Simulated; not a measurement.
# A series in volume scale on Li

Results calculated with an electronic-structure code, not measured. Plane-wave DFT, scalar-relativistic PAW made under PBE with cores redone for the functional, no dispersion; the given relaxed cell is scaled uniformly, energy at zero smearing counts from the unscaled cell, pressure at the given Fermi-Dirac smearing is positive in compression.

The cell before it is scaled or strained (space group P6_3/mmc, No. 194):
```
CELL_PARAMETERS angstrom
3.10100 0.00000 0.00000
-1.55050 2.68550 0.00000
0.00000 0.00000 5.05890
ATOMIC_POSITIONS crystal
Li 0.33333 0.66667 0.25000
Li 0.66667 0.33333 0.75000
```

Settings of every row: spin polarised no; functional RPBE; wave cutoff 420 eV; smearing width 0.1 eV; k mesh 13x13x7.

Atom starting moment: 0 on all atoms.

Limits: the cell comes from a prototype or a list of computed structures and needn't be the stable phase.

| row | volume scale | V (Å³/atom) | pressure (GPa) | energy change per atom (meV) |
| --- | --- | --- | --- | --- |
| 1 | 0.88 | 18.537 | 2.1 | 15.02 |
| 2 | 0.92 | 19.379 | 1.28 | 6.27 |
| 3 | 0.96 | 20.222 | 0.59 | 1.47 |
| 4 | 1.04 | 21.907 | ? | ? |
| 5 | 1.08 | 22.75 | -0.88 | 4.99 |
| 6 | 1.12 | 23.592 | -1.23 | 10.64 |

Question: what pressure and energy change per atom should row 4 give?

Worked fit of pressure. Take u = (V_r/V)^(2/3) − 1 with V_r = 20.222 Å³ an atom, which is twice the finite (Eulerian) strain; such expansions in the strain, on which the Birch-Murnaghan equation of state is built, carry the rest volume and the bulk modulus. The shown rows have u = 0.05972, 0.02879, 0, -0.07553, -0.09765. Least squares give pressure = 0.592 + 22.72 × u + 42 × u² GPa; a straight line predicts inner rows, each left out in turn, worse (root mean square 0.11 against 0.0057 GPa). All shown rows lie on it to the printed digit. The pressure vanishes at u = -0.0274, or V = 21.08 Å³ an atom, and there the bulk modulus at fixed shape and fractions is B = −V dP/dV = (2/3)(1 + u) dP/du = 13.2 GPa. Letting shape and atoms relax would as a rule lower it, by much in layered, chain or molecular crystals. The withheld row has u = -0.05196, so the fit gives 0.592 + 22.72 × (-0.05196) + 42 × (-0.05196)² = -0.48 GPa.

The calculation gave -0.47 GPa. The fit lies 0.01 GPa (0.3 % of the column's range) below it, one unit of the last digit.

Worked fit of energy change per atom. Take u = (V_r/V)^(2/3) − 1 with V_r = 20.222 Å³ an atom, which is twice the finite (Eulerian) strain; such expansions in the strain, on which the Birch-Murnaghan equation of state is built, carry the rest volume and the bulk modulus. The shown rows have u = 0.05972, 0.02879, 0, -0.07553, -0.09765. Least squares give energy change per atom = 1.461 + 105.96 × u + 2040 × u² meV; a straight line predicts inner rows, each left out in turn, worse (root mean square 5.4 against 0.12 meV). The rows lie off it by -0.04, 0.07, 0.01, -0.11, 0.07 (root mean square 0.069 meV). The withheld row has u = -0.05196, so the fit gives 1.461 + 105.96 × (-0.05196) + 2040 × (-0.05196)² = 1.46 meV.

The calculation gave 1.32 meV. The fit lies 0.14 meV (11 % of the value, 1 % of the column's range) above it; its largest miss of a shown row is 0.11 meV.

Run times: 7 timed runs behind this (RPBE equation of state; inputs of 2 atoms) took 0.71 to 1.1 s of wall time each (median 0.97 s), on 2 threads (processor not recorded). The program was a development build.
